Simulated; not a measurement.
CuTe in the zincblende structure

Computed with an electronic-structure code (plane waves, PAW, 420 eV cutoff): PBE, scalar-relativistic, collinear spin, Γ-centred 10×10×10 mesh, 0.05 eV Gaussian smearing; PAW files: the program's generated set soft_2.

```
Cu Te
1.0
     0.00000    2.94777    2.94777
     2.94777    0.00000    2.94777
     2.94777    2.94777    0.00000
Cu Te
1 1
Direct
  0.00000 0.00000 0.00000
  0.25000 0.25000 0.25000
```

This is a trial structure; measured cells of the compound in the Crystallography Open Database are in space group Pmmn.

Magnetic state: non-magnetic, site spin moments none.

The run above is the reference. The same cell was run again with other input settings; several of them aren't fit for production, so the rows show the settings' effect and aren't properties of the material.

```tsv
keys changed	outcome	ΔE (meV/atom)	P (GPa)	gap on the mesh (eV)	cell moment (μB)	largest force component (eV/Å)	SCF iterations	rough core-seconds	new warnings
none (reference)	converged	0.0	0.0	metal	0.00	0.000	–	–	–
hamiltonian.xc: "pbe" → "revpbe"; scf.initial_density.chi_scale: 0.0	converged	–	1.5	metal	0.00	0.000	16	12	–
accuracy: "medium"; scf.mixing.algorithm: "msr1"; scf.mixing.beta: 0.3; scf.mixing.ndim: 16; scf.occupations.method: "gaussian" → "cold"; scf.occupations.width: 0.05 → 0.3	converged	2.0	0.0	metal	0.00	0.000	15	14	stability check not made
hamiltonian.hubbard: {"sites": [{"species": "Cu", "l": "d", "u_eff": 2.0}], "double_counting": "fll"}	converged	–	0.1	metal	0.00	0.000	15	13	filled band counts differ across k points
scf.lower_state_search: "standard"	converged	0.0	0.0	metal	0.00	0.000	16	16	–
scf.algorithm: "direct_min"; basis.ecutrho_ratio: 4 → 8	converged	0.0	0.0	metal	0.00	0.000	14	30	–
```

ΔE is the energy with the smearing extrapolated to zero. It is left out where the change alters the Hamiltonian or the spin treatment. The varied runs start from atomic densities (corrected by the program's trained start where that serves), with the default search for lower states unless a row changes it.

What happens with these changes: scf.occupations.method: "gaussian" → "methfessel_paxton"; scf.occupations.width: 0.05 → 0.2; scf.lower_state_search: "standard"; kpoints.mp_grid.grid: [10, 10, 10] → [3, 3, 3]?

outcome converged, ΔE (meV/atom) 39.0, P (GPa) 0.6, gap on the mesh (eV) metal, cell moment (μB) 0.26, largest force component (eV/Å) 0.000, SCF iterations 18, rough core-seconds 1.9, new warnings stability check not made.

2 further runs (cut off, refused for memory, with changed atoms or starts, or in doubt) are left out.

Of the reference: Scalar-relativistic only: spin–orbit splittings of the heavy atoms' levels are missing.

Hardware used for the timed runs behind this: 2 threads of Arm Neoverse V2. The hosts were shared, and the program was a development build.
